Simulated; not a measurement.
## Y, omega (AlB2-type): geometry optimisation

Computed with DFT, LDA (PW92), plane waves (420 eV) with PAW, scalar-relativistic. (PAW data from PBE, frozen cores regenerated.)

k-point mesh 7×7×9, Fermi-Dirac smearing 0.1 eV, no spin polarisation. Cell and atoms relax.

Starting structure:

```yaml
crystal:
  lattice:
    - [5.7138984743, 0.0, 0.0]
    - [-2.8569492371, 4.9483812334, 0.0]
    - [0.0, 0.0, 3.5026197647]
  atoms:
    - { symbol: "Y", position: [0.0, 0.0, 0.0] }
    - { symbol: "Y", position: [0.3333333333, 0.6666666667, 0.5] }
    - { symbol: "Y", position: [0.6666666667, 0.3333333333, 0.5] }
hamiltonian:
  xc: lda
  pseudopotentials:
    kind: paw
    paw:
      "Y": "pseudopotentials/Y.paw"
basis:
  ecutwfc: 420
  fft_grid_basis: typed
kpoints:
  mp_grid: { grid: [7, 7, 9], shift: [0, 0, 0] }
magnetization:
  spin_polarized: false
scf:
  occupations: { method: fermi_dirac, width: 0.1 }
relax:
  max_steps: 60
  f_tol: 0.01
  cell: {}
output:
  write_density: true
  write_potential: true
  elf: true
  volumetric_format: npy
```

Q: What cell does the relaxation end in?

A: P6/mmm with a = 5.476 Å, c = 3.409 Å (c/a = 0.623); 29.52 Å³ per atom against 33.01 at the start (-10.6 %).

Q: How much energy does the relaxation gain?

A: 50.9 meV per atom.

The run behind this (3 atoms in its input) took 8 s on 2 threads (processor not recorded). The program was a development build.
